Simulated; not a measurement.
## ThMg2 in the MgCu2-type structure

Method: PBE, scalar-relativistic; no spin polarisation; PAW, 420 eV, 6×6×6 k-mesh, Gaussian smearing of 0.05 eV; PAW files: the program's generated set soft_2.

```yaml
crystal:
  lattice:
    - [0.00000, 4.27895, 4.27895]
    - [4.27895, 0.00000, 4.27895]
    - [4.27895, 4.27895, 0.00000]
  atoms:
    - { symbol: Th, position: [0.75000, 0.75000, 0.75000] }
    - { symbol: Th, position: [0.50000, 0.50000, 0.50000] }
    - { symbol: Mg, position: [0.12500, 0.12500, 0.12500] }
    - { symbol: Mg, position: [0.62500, 0.12500, 0.12500] }
    - { symbol: Mg, position: [0.12500, 0.62500, 0.12500] }
    - { symbol: Mg, position: [0.12500, 0.12500, 0.62500] }
```

The start was a prototype's sites filled with these elements; the Crystallography Open Database holds the compound in this structure.

The cell is relaxed to zero pressure at this level.

Path: Γ–X–U | K–Γ–L–W–X, with Γ = (0.000, 0.000, 0.000), X = (0.500, 0.000, 0.500), U = (0.625, 0.250, 0.625), K = (0.375, 0.375, 0.750), L = (0.500, 0.500, 0.500), W = (0.500, 0.250, 0.750) in reciprocal vectors of the calculation's cell.

Question: Is it a metal or an insulator, and if it has a gap, where are the band edges on this path?

Answer: A metal: bands cross the Fermi level.

Levels between -6 and 6 eV from the Fermi level at the path's named points:
| point | below E_F (eV) | above E_F (eV) |
| --- | --- | --- |
| Γ | -1.46 -1.46 -1.16 -1.16 -1.16 -1.05 -0.70 -0.70 -0.70 | 0.52 1.41 1.41 1.41 1.45 1.45 1.45 2.09 2.09 2.09 2.26 2.26 2.26 2.45 2.54 3.70 3.70 4.35 4.35 4.35 5.16 5.16 5.16 |
| X | -4.12 -4.12 -2.17 -2.17 -1.32 -1.32 -0.10 -0.10 | 0.38 0.38 1.01 1.01 1.03 1.03 1.41 1.41 1.77 1.77 1.86 1.86 2.25 2.25 2.26 2.26 2.58 2.58 3.05 3.05 4.56 4.56 |
| U and K | -4.17 -3.92 -2.90 -1.77 -1.75 -0.57 -0.33 | 0.21 0.36 0.41 0.57 0.82 1.11 1.30 1.41 1.63 1.63 1.81 1.84 1.90 2.26 2.26 2.38 2.46 2.56 2.69 2.73 3.40 4.65 4.93 5.12 5.90 |
| L | -4.45 -4.28 -2.10 -2.10 -1.28 -0.73 -0.73 -0.60 | 0.55 0.55 1.08 1.08 1.30 1.46 1.55 1.55 1.76 1.78 1.78 2.04 2.05 2.22 2.38 2.38 3.02 3.02 3.94 4.07 4.17 4.17 4.99 4.99 5.40 |
| W | -4.02 -4.02 -2.54 -2.54 -1.15 -1.15 | 0.13 0.13 0.40 0.40 0.88 0.88 0.93 0.93 1.61 1.61 1.74 1.74 1.82 1.82 2.35 2.35 2.39 2.39 2.52 2.52 3.05 3.05 5.07 5.07 5.36 5.36 5.97 5.97 |

Cost: 25 s on 4 threads of Arm Neoverse N1 (shared host), peak memory 0.78 GiB.

For elements this heavy, spin–orbit coupling would shift levels and gaps; it isn't included here.
